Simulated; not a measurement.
MgSe in the rocksalt structure, relaxed with r2SCAN in a plane-wave code. The symmetry is Fm-3m (No. 225, cubic); conventional cell a = 5.473 Å, 20.49 Å³ an atom. Around Mg lie 6 Se at 2.74 Å; around Se lie 6 Mg at 2.74 Å.

The axes x, y and z are those of this cell:
```xyz
2
Lattice="0.0000 2.7363 2.7363 2.7363 0.0000 2.7363 2.7363 2.7363 0.0000" Properties=species:S:1:pos:R:3 pbc="T T T"
Mg    0.0000    0.0000    0.0000
Se    2.7363    2.7363    2.7363
```

Unstrained: PBE gives an indirect gap of 1.805 eV, from Γ to X; the least direct gap is 2.529 eV at Γ. With r2SCAN the valence top lies at Γ and the conduction bottom at X, 2.477 eV higher; the smallest vertical gap, at Γ, is 3.438 eV. HSE06 gives an indirect gap of 2.656 eV, from Γ to X; the least direct gap is 3.525 eV at Γ. Meshes: PBE 8×8×8, r2SCAN 8×8×8, HSE06 6×6×6. Strains are changes of length per length. After each strain the atoms were relaxed again with r2SCAN within the symmetry that the strain leaves, so tilts or polar shifts that break it weren't tested; points keep the names that they have in the unstrained zone. Spin-unpolarised throughout; all numbers are computed.

**Question.** Estimate what uniaxial -5.74 % along [111], other directions held does to the gap.

**Answer.** PBE: the gap goes from 1.805 to 1.483 eV (-0.322 eV); with r2SCAN the top three valence levels at Γ, degenerate before, become 1+2 from the top over 576 meV. r2SCAN: the gap goes from 2.477 to 2.136 eV (-0.341 eV). HSE06: the gap goes from 2.656 to 2.328 eV (-0.328 eV). The r2SCAN energy rises by 29.2 meV an atom.

**Question.** One strain changed the r2SCAN stress by xx -5.73, yy -5.73, zz -3.24 GPa (compression positive) and the gap by -0.328 eV (PBE), -0.346 eV (r2SCAN), -0.370 eV (HSE06). Which kind of strain was it, and roughly how large?

**Answer.** Biaxial +4.81 % in x and y, z held. The pattern of the stress gives the kind; the size needs the stiffness, so it is an estimate.

**Question.** One strain changed the r2SCAN stress by xx +11.24, yy +11.24, zz +0.03 GPa (compression positive) and the gap by -0.187 eV (PBE), -0.186 eV (r2SCAN), -0.201 eV (HSE06). Which kind of strain was it, and roughly how large?

**Answer.** Epitaxial -5.57 % in the xy plane, free normal strain +3.67 %. The pattern of the stress gives the kind; the size needs the stiffness, so it is an estimate.

Spin-orbit coupling is left out.

The meshes of the hybrids are coarse, so their gaps aren't converged to the digits shown.

The splittings at Γ are without spin-orbit coupling, which regroups them where it is of like size or larger.

Wall time of the runs with 2 atoms in the input: PBE single point (4 runs), 0.98 to 1.2 s each; r2SCAN single point (4 runs), 2.1 to 2.3 s each; HSE06 single point (4 runs), 26 to 49 s each. They ran on 2 to 4 threads of Arm Neoverse V1 (where recorded). Launch command of the longest: `dft run input.yaml --threads 2 --pin off --max-ram 2211MiB --backend cpu --events-out ev --progress --plain --runs-dir out`. Each time covers all that its run computed. Some hosts were shared, and the program was a development build.
